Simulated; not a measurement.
Ordered cells of (B,Al)Sb on the zincblende lattice

Small ordered supercells, each relaxed with r2SCAN in a plane-wave code; x is the share of Al. They stand for particular orderings, not for the random alloy. No spin polarisation and no zero-point or thermal terms; whether a cell exists isn't addressed.

- AlB3Sb4 (Amm2, 8 atoms): it is orthorhombic, Amm2 (No. 38); a = 3.865 Å, b = 7.817 Å, c = 11.094 Å in the conventional setting, 20.95 Å³ an atom. B has 4 Sb at 2.33–2.39 Å; B has 4 Sb at 2.27–2.42 Å; Al has 4 Sb at 2.51–2.54 Å; Sb has 4 B at 2.39–2.42 Å; Sb has 3 B at 2.33 Å and 1 Al at 2.54 Å; Sb has 2 B at 2.27 Å and 2 Al at 2.51 Å.
- AlB3Sb4 (P-4m2, 8 atoms): the symmetry is P-4m2 (No. 115, tetragonal); conventional cell a = 3.852 Å, c = 11.150 Å, 20.68 Å³ an atom. B is surrounded by 4 Sb at 2.31–2.32 Å; Sb is surrounded by 4 B at 2.31 Å; B is surrounded by 4 Sb at 2.31 Å; Sb is surrounded by 2 B at 2.32 Å and 2 Al at 2.59 Å; Al is surrounded by 4 Sb at 2.59 Å.
- AlBSb2 (R3m, 8 atoms): it is trigonal, R3m (No. 160); a = 4.031 Å, c = 40.325 Å in the conventional setting, 23.65 Å³ an atom. B has 4 Sb at 2.29–2.43 Å; B has 4 Sb at 2.27–2.43 Å; Al has 4 Sb at 2.57–2.68 Å; Al has 4 Sb at 2.56–2.64 Å; Sb has 4 B at 2.27–2.43 Å; Sb has 3 B at 2.43 Å and 1 Al at 2.68 Å; Sb has 4 Al at 2.57–2.64 Å; Sb has 1 B at 2.29 Å and 3 Al at 2.56 Å.
- AlBSb2 (P-4m2, 8 atoms): it is tetragonal, P-4m2 (No. 115); a = 4.011 Å, c = 11.667 Å in the conventional setting, 23.47 Å³ an atom. Around B lie 4 Sb at 2.36–2.37 Å; around Sb lie 4 B at 2.36 Å; around Sb lie 2 B at 2.37 Å and 2 Al at 2.61 Å; around Al lie 4 Sb at 2.60–2.61 Å; around Sb lie 4 Al at 2.60 Å.
- Al3BSb4 (Cm, 8 atoms): it is monoclinic, Cm (No. 8); a = 13.983 Å, b = 4.188 Å, c = 7.332 Å, β = 99.6° in the conventional setting, 26.46 Å³ an atom. Around B lie 4 Sb at 2.30–2.46 Å; around Al lie 4 Sb at 2.66–2.75 Å; around Al lie 4 Sb at 2.61–2.67 Å; around Al lie 4 Sb at 2.61–2.68 Å; around Sb lie 2 B at 2.46 Å and 2 Al at 2.68–2.75 Å; around Sb lie 1 B at 2.34 Å and 3 Al at 2.67–2.68 Å; around Sb lie 1 B at 2.30 Å and 3 Al at 2.63 Å; around Sb lie 4 Al at 2.61–2.66 Å.
- Al3BSb4 (I-42m, 8 atoms): the symmetry is I-42m (No. 121, tetragonal); conventional cell a = 5.964 Å, c = 11.837 Å, 26.31 Å³ an atom. B is surrounded by 4 Sb at 2.32 Å; Sb is surrounded by 1 B at 2.32 Å and 3 Al at 2.65–2.71 Å; Al is surrounded by 4 Sb at 2.65 Å; Al is surrounded by 4 Sb at 2.71 Å.

d is direct, i indirect.
```json
{"cell": "AlB3Sb4 (Amm2, 8 atoms)", "x": "0.250", "volume (Å³/atom)": "20.95", "gap, PBE (eV)": "0.07 i (Γ → T)", "gap, r2SCAN (eV)": "0.20 i (Γ → T)", "gap, HSE06 (eV)": "0.60 i (Γ → T)"}
{"cell": "AlB3Sb4 (P-4m2, 8 atoms)", "x": "0.250", "volume (Å³/atom)": "20.68", "gap, PBE (eV)": "0.14 i (Γ → Z)", "gap, r2SCAN (eV)": "0.27 i (Γ → Z)", "gap, HSE06 (eV)": "0.67 i (Γ → Z)"}
{"cell": "AlBSb2 (R3m, 8 atoms)", "x": "0.500", "volume (Å³/atom)": "23.65", "gap, PBE (eV)": "none (overlap 0.09)", "gap, r2SCAN (eV)": "0.01 i (Γ → T)", "gap, HSE06 (eV)": "0.44 i (Γ → T)"}
{"cell": "AlBSb2 (P-4m2, 8 atoms)", "x": "0.500", "volume (Å³/atom)": "23.47", "gap, PBE (eV)": "0.25 i (Γ → Z)", "gap, r2SCAN (eV)": "0.41 i (Γ → Z)", "gap, HSE06 (eV)": "0.78 i (Γ → Z)"}
{"cell": "Al3BSb4 (Cm, 8 atoms)", "x": "0.750", "volume (Å³/atom)": "26.46", "gap, PBE (eV)": "0.20 i (Γ → Y₂)", "gap, r2SCAN (eV)": "0.36 i (Γ → Y₂)", "gap, HSE06 (eV)": "0.76 i (Γ → Y₂)"}
{"cell": "Al3BSb4 (I-42m, 8 atoms)", "x": "0.750", "volume (Å³/atom)": "26.31", "gap, PBE (eV)": "0.73 i (Γ → X)", "gap, r2SCAN (eV)": "0.98 i (Γ → X)", "gap, HSE06 (eV)": "1.31 i (Γ → X)"}
```

**Question.** Which of the orderings at x = 0.250 has the lowest r2SCAN energy?

**Answer.** AlB3Sb4 (P-4m2, 8 atoms); above it AlB3Sb4 (Amm2, 8 atoms) by 58 meV an atom.

**Question.** Which of the orderings at x = 0.500 has the lowest r2SCAN energy?

**Answer.** AlBSb2 (P-4m2, 8 atoms); above it AlBSb2 (R3m, 8 atoms) by 26 meV an atom.

**Question.** Which of the orderings at x = 0.750 has the lowest r2SCAN energy?

**Answer.** Al3BSb4 (I-42m, 8 atoms); above it Al3BSb4 (Cm, 8 atoms) by 32 meV an atom.

No spin-orbit coupling is included; it can move band edges with weight on the heavy atoms by tenths of an eV.

Gaps or overlaps of about a tenth of an eV are at the limit of these meshes: between the points read a gap can be smaller or closed.

The meshes of the hybrids are coarse, so their gaps aren't converged to the digits shown.

Wall-clock times with 8 atoms in the input: PBE band structure (6 runs), 7.4 to 47 s each; r2SCAN single point (6 runs), 5.4 to 55 s each; PBE relaxation (5 runs), 18 to 85 s each; r2SCAN relaxation (6 runs), 25 s to 3.6 min each; HSE06 single point (6 runs), 59 s to 7.3 min each. They ran on 4 threads of various AMD EPYC, Arm Neoverse and Intel Xeon processors. Launch command: `dft run input.yaml --threads 4 --pin off --max-ram 6451MiB --backend cpu --events-out ev --progress --plain --runs-dir out`. This isn't a like-for-like benchmark. The hosts were shared with other jobs. The program was a development build.
